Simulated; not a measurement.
Input

```yaml
crystal:
  lattice:
    - [14.0, 0.0, 0.0]
    - [0.0, 14.4, 0.0]
    - [0.0, 0.0, 14.8]
  atoms:
    - { symbol: K, position: [0.5, 0.5, 0.5], spin: 1.0 }
  symmetry: { detect: false, time_reversal: true }
hamiltonian:
  xc: r2scan
  pseudopotentials:
    kind: paw
    paw:
      K: "pseudopotentials/K.paw"
basis:
  ecutwfc: 500
  fft_grid_basis: typed
kpoints:
  mp_grid: { grid: [1, 1, 1], shift: [0, 0, 0] }
magnetization:
  spin_polarized: true
scf:
  occupations: { method: fermi_dirac, width: 0.01 }
```

and its output:

```
Engine: dft, x86_64-unknown-linux-gnu
Pseudopotentials: kind: paw
Pseudopotential: K, paw, valence charge 9, recommended cutoff 500 eV (meta_gga) 
Functional definition: r2SCAN
  parameter k0 = 0.174
  parameter k1 = 0.065
  parameter a1 = 4.9479
  exchange = r2scan_x(k0 = k0, k1 = k1, a1 = a1)
  correlation = r2scan_c
Crystal: 1 atoms, lattice volume = 2983.680 Å³
Basis set: ecut = 500 eV, 75747 PW (Γ), exchange–correlation on 432×432×432 points (64 copies of the dense FFT grid, shifted against one another)
Bands: 9, of which v1, the nominal top of the filled ones, is band 5 counted from 1 (4 counted from 0)
Symmetry: 1 space group operations
k-points: 1
Non-local potential: K, projectors of the file, l = 0: 3, l = 1: 2, l = 2: 2
PAW form: soft (Blöchl's): semilocal exchange-correlation on the pseudo side does not see the compensation charge
PAW frozen core: K, regenerated for the run's functional (the file was generated under x = pbe(κ = 0.804, μ = 0.2195149727645171), c = pbe(β = 0.06672455060314922))
PAW one-centre angular grid: K, 302 points (default); XC on 160 Gauss nodes
Initial density: superposition of atomic densities (neutral atoms: chi_scale 0, normalization atom)
Starting moments: Σ|m| = 1 μB on 1 of 1 site
Initial wavefunctions: pseudopotential atomic-orbital guess
Functional: x = r2scan, c = r2scan; τ floored in thin density (d = 2e-4 eV/Å³)
iter 1 solved again at ethr=1.57e-4 eV; its pass at ethr=3.10e-3 eV (dr2=1.41e-2 eV) is discarded
SCF iter   1: F=—  HF=-1541.146969 eV  |F-HF|=—  |Δ(HF+E_count)|=         —  Δρ=3.93e-3 (↑3.93e-3 ↓3.51e-3)  dr2=1.39e-2  dr2_τ=3.17e-2  dr2_m=3.77e-1  M=1.000 μB ∫|m|=1.004 μB  β_m=0.30  ethr=1.57e-4  ⟨swp⟩=1.0  Hψ=221  notcnv=0
spin=Collinear: Resta preconditioning applied to the charge; magnetization (m = ρ↑ − ρ↓) channel mixes plain (no charge-response kernel on spin).
SCF iter   2: F=—  HF=-1541.305525 eV  |F-HF|=—  |Δ(HF+E_count)|=   1.59e-1  Δρ=2.74e-3 (↑2.74e-3 ↓2.52e-3)  dr2=5.54e-3  dr2_τ=1.76e-3  dr2_m=1.89e-1  M=1.000 μB ∫|m|=1.002 μB  β_m=0.30  ethr=1.54e-4  ⟨swp⟩=5.0  Hψ=53  notcnv=0  κ⁻¹=1.0e0(r=1)
spin-set hold released at iteration 2 (site moments show no strong build): the magnetisation degrees of freedom join the quasi-Newton model from the next iteration; the mixer history was kept
SCF iter   3: F=—  HF=-1541.446602 eV  |F-HF|=—  |Δ(HF+E_count)|=   1.41e-1  Δρ=1.94e-3 (↑1.83e-3 ↓1.94e-3)  dr2=4.13e-4  dr2_τ=1.00e-3  dr2_m=9.70e-2  M=1.000 μB ∫|m|=1.002 μB  β_m=1.20  ethr=6.15e-5  ⟨swp⟩=6.5  Hψ=70  notcnv=0  κ⁻¹=1.2e-1(r=2)
SCF iter   4: F=—  HF=-1541.630672 eV  |F-HF|=—  |Δ(HF+E_count)|=   1.84e-1  Δρ=2.25e-4 (↑2.25e-4 ↓1.50e-4)  dr2=8.81e-3  dr2_τ=6.05e-5  dr2_m=7.93e-5  M=1.000 μB ∫|m|=1.002 μB  β_m=1.20  ethr=4.59e-6  ⟨swp⟩=8.0  Hψ=86  notcnv=0  defer=1  κ⁻¹=1.5e-2(r=3)
SCF iter   5: F=—  HF=-1541.629271 eV  |F-HF|=—  |Δ(HF+E_count)|=   1.40e-3  Δρ=3.11e-5 (↑2.91e-5 ↓3.11e-5)  dr2=4.25e-4  dr2_τ=1.10e-6  dr2_m=7.69e-7  M=1.000 μB ∫|m|=1.002 μB  β_m=1.20  ethr=4.59e-6  ⟨swp⟩=7.0  Hψ=62  notcnv=0  defer=1  κ⁻¹=7.4e-4(r=4)
SCF iter   6: F=—  HF=-1541.628338 eV  |F-HF|=—  |Δ(HF+E_count)|=   9.33e-4  Δρ=3.01e-5 (↑2.57e-5 ↓3.01e-5)  dr2=1.16e-4  dr2_τ=1.50e-6  dr2_m=9.44e-7  M=1.000 μB ∫|m|=1.002 μB  β_m=1.20  ethr=4.59e-6  ⟨swp⟩=7.5  Hψ=82  notcnv=0  defer=1  κ⁻¹=2.8e-4(r=5)
SCF iter   7: F=—  HF=-1541.628338 eV  |F-HF|=—  |Δ(HF+E_count)|=   2.56e-8  Δρ=1.53e-5 (↑9.02e-6 ↓1.53e-5)  dr2=1.86e-5  dr2_τ=6.50e-7  dr2_m=8.62e-7  M=1.000 μB ∫|m|=1.002 μB  β_m=1.20  ethr=1.29e-6  ⟨swp⟩=7.0  Hψ=77  notcnv=0  defer=1  κ⁻¹=3.9e-5(r=6)
SCF iter   8: F=—  HF=-1541.629455 eV  |F-HF|=—  |Δ(HF+E_count)|=   1.12e-3  Δρ=4.08e-6 (↑3.03e-6 ↓4.08e-6)  dr2=3.39e-6  dr2_τ=3.27e-8  dr2_m=6.06e-8  M=1.000 μB ∫|m|=1.001 μB  β_m=1.20  ethr=2.07e-7  ⟨swp⟩=7.0  Hψ=76  notcnv=0  defer=1  κ⁻¹=4.2e-6(r=7)
SCF iter   9: F=—  HF=-1541.629553 eV  |F-HF|=—  |Δ(HF+E_count)|=   9.73e-5  Δρ=2.12e-6 (↑2.12e-6 ↓1.64e-6)  dr2=3.84e-7  dr2_τ=7.46e-9  dr2_m=1.64e-8  M=1.000 μB ∫|m|=1.001 μB  β_m=1.20  ethr=3.77e-8  ⟨swp⟩=7.0  Hψ=66  notcnv=0  defer=1  κ⁻¹=1.2e-6(r=8)
SCF iter  10: F=—  HF=-1541.629488 eV  |F-HF|=—  |Δ(HF+E_count)|=   6.52e-5  Δρ=1.24e-6 (↑5.33e-7 ↓1.24e-6)  dr2=1.13e-7  dr2_τ=3.66e-9  dr2_m=7.71e-9  M=1.000 μB ∫|m|=1.001 μB  β_m=1.20  ethr=4.27e-9  ⟨swp⟩=6.5  Hψ=70  notcnv=0  defer=1  κ⁻¹=4.4e-7(r=8)
SCF iter  11: F=—  HF=-1541.629557 eV  |F-HF|=—  |Δ(HF+E_count)|=   6.92e-5  Δρ=3.13e-7 (↑3.13e-7 ↓2.40e-7)  dr2=3.22e-8  dr2_τ=1.99e-10  dr2_m=1.12e-9  M=1.000 μB ∫|m|=1.001 μB  β_m=1.20  ethr=1.11e-9  ⟨swp⟩=4.0  Hψ=46  notcnv=0  κ⁻¹=4.0e-8(r=8)
SCF iter  12: F=—  HF=-1541.629548 eV  |F-HF|=—  |Δ(HF+E_count)|=   9.01e-6  Δρ=1.19e-7 (↑1.19e-7 ↓1.10e-7)  dr2=4.69e-9  dr2_τ=2.75e-11  dr2_m=4.99e-11  M=1.000 μB ∫|m|=1.001 μB  β_m=1.20  ethr=3.58e-10  ⟨swp⟩=4.0  Hψ=45  notcnv=0  κ⁻¹=1.7e-7(r=8)
SCF iter  13: F=—  HF=-1541.629547 eV  |F-HF|=—  |Δ(HF+E_count)|=   1.18e-6  Δρ=3.13e-7 (↑3.13e-7 ↓1.01e-7)  dr2=2.78e-8  dr2_τ=4.51e-11  dr2_m=5.86e-10  M=1.000 μB ∫|m|=1.001 μB  β_m=1.20  ethr=5.21e-11  ⟨swp⟩=5.0  Hψ=50  notcnv=0  κ⁻¹=2.1e-6(r=8)
iter 14 met the thresholds in force, and the SCF goes on: an eigenvalue changes by 67.28 meV, over its tolerance of 10.00 meV (output.eigenvalues, Limitations)
SCF iter  14: F=-1541.629548 eV  HF=-1541.629546 eV  |F-HF|=2.22e-6  |Δ(HF+E_count)|=   5.37e-7  Δρ=9.67e-8 (↑8.80e-8 ↓9.67e-8)  dr2=1.45e-9  dr2_τ=4.73e-11  dr2_m=2.28e-11  M=1.000 μB ∫|m|=1.001 μB  β_m=1.20  ethr=5.21e-11  ⟨swp⟩=4.0  Hψ=46  notcnv=0  κ⁻¹=1.9e-6(r=8)
iter 15 met the thresholds in force, and the SCF goes on: an eigenvalue changes by 88.47 meV, over its tolerance of 10.00 meV (output.eigenvalues, Limitations)
SCF iter  15: F=-1541.629548 eV  HF=-1541.629548 eV  |F-HF|=1.62e-7  |Δ(HF+E_count)|=   2.37e-6  Δρ=5.08e-8 (↑5.08e-8 ↓3.58e-8)  dr2=4.14e-10  dr2_τ=6.38e-12  dr2_m=2.50e-11  M=1.000 μB ∫|m|=1.001 μB  β_m=1.00  ethr=1.61e-11  ⟨swp⟩=1.0  Hψ=97  notcnv=0
Mixer restart at iter 15: flushing history
iter 16 did not close the SCF: its close was put off for a magnetic moment that had not settled (scf_convergence_deferred on its scf_iter line)
SCF iter  16: F=-1541.629548 eV  HF=-1541.629548 eV  |F-HF|=5.13e-9  |Δ(HF+E_count)|=   1.22e-7  Δρ=4.73e-8 (↑4.15e-8 ↓4.73e-8)  dr2=3.20e-10  dr2_τ=8.57e-12  dr2_m=4.28e-11  M=1.000 μB ∫|m|=1.001 μB  β_m=1.00  ethr=4.60e-12  ⟨swp⟩=1.0  Hψ=85  notcnv=0  κ⁻¹=1.0e0(r=1)
SCF iter  17: F=-1541.629548 eV  HF=-1541.629548 eV  |F-HF|=1.83e-9  |Δ(HF+E_count)|=   4.33e-9  Δρ=2.77e-8 (↑2.77e-8 ↓1.95e-8)  dr2=5.18e-11  dr2_τ=2.82e-12  dr2_m=1.40e-11  M=1.000 μB ∫|m|=1.001 μB  ethr=3.56e-12  ⟨swp⟩=1.0  Hψ=51  notcnv=0
SCF 1 converged in 17 iterations: F = -1541.629548 eV  dr2 = 5.18e-11
iteration 17: the least curvature of the free energy that was read at this close is 0.613 (0.896 in the run's own bands): not negative
this state was not tested for a lower state beside it, because the mixer in use, unlike msr1, does not test its closes by its own steps (another_mixer; see scf.mixing.algorithm and scf.lower_state_search)
SCF converged after 17 iterations
an eigenvalue changed by more than its tolerance at an iteration that met the thresholds in force, so the SCF went on 2 times, its first undamped step at iteration 15: the last check found none over its tolerance
Magnetization: 1.0000 μB (5.0000 up, 4.0000 down)
Absolute magnetization: 1.0021 μB (∫|ρ↑−ρ↓|, with the PAW one-centre terms)
Spin contamination: 0.0002 ħ² per cell (⟨S²⟩ above its minimum at these occupations)
Per-site moments (μB) at R_I (Å): [(0.9957883115962478, 5.775)]
Free energy (F): -1541.629548 eV
Harris-Foulkes:  -1541.629548 eV  (|F-HF|=1.83e-9)
Internal energy: -1541.629548 eV  (E = F + TS)
E sigma→0 (E₀):  -1541.629548 eV
Fermi energy:    -1.929018 eV
--- Per-component energies (eV) ---
  E_band       = -191.286263
  E_kinetic    = 251.350836
  E_local      = -1284.698232  (includes V_loc(G=0)·N_el)
  E_nonlocal   = 13.008245
  E_hartree    = 512.935242
  E_xc         = -131.260979
  E_vxc        = -183.294542  (∫ρ·V_xc dr)
  E_paw        = -787.921344  (= ΣΔE_a)
  E_vpaw       = -25.219679  (= ΣTr[D̂ρ^β])
  E_aug_tail   = -0.000002  (compensation charges beyond the density's cutoff)
  E_vtau       = 11.696454  (kinetic-family band-sum trace: ∫τ·v_τ [+ j·A + Jᵃ·Aᵃ] dr)
  E_ewald      = -114.847129
  E_core_change = -0.196185  (= ΣΔE_core)
  E_smearing   = -0.000000  (= −TS)
  E_closure    = -0.000000  (closes the sum)
  Σ components = -1541.629548   (vs F -1541.629548, Δ=0.00e0)
--- Band table (eV) ---
  k-point 0 ↑: bands = ["-36.6049", "-19.3002", "-19.3001", "-19.3001", "-2.4702", "-0.7750", "-0.7712", "-0.7665", "0.0099"]
  k-point 0 ↓: bands = ["-36.5613", "-19.2499", "-19.2499", "-19.2498", "-1.3879", "-0.3730", "-0.3644", "-0.3547", "0.1213"]
```

Launched by

```sh
dft run input.yaml --threads 4 --pin off --max-ram 10240MiB --backend cpu --events-out ev --progress --plain --runs-dir out
```

On 4 threads of Intel(R) Xeon(R) Platinum 8259CL CPU @ 2.50GHz (Skylake/Cascade Lake) (shared host) this took about 730 s of wall time and 2800 s of CPU time.
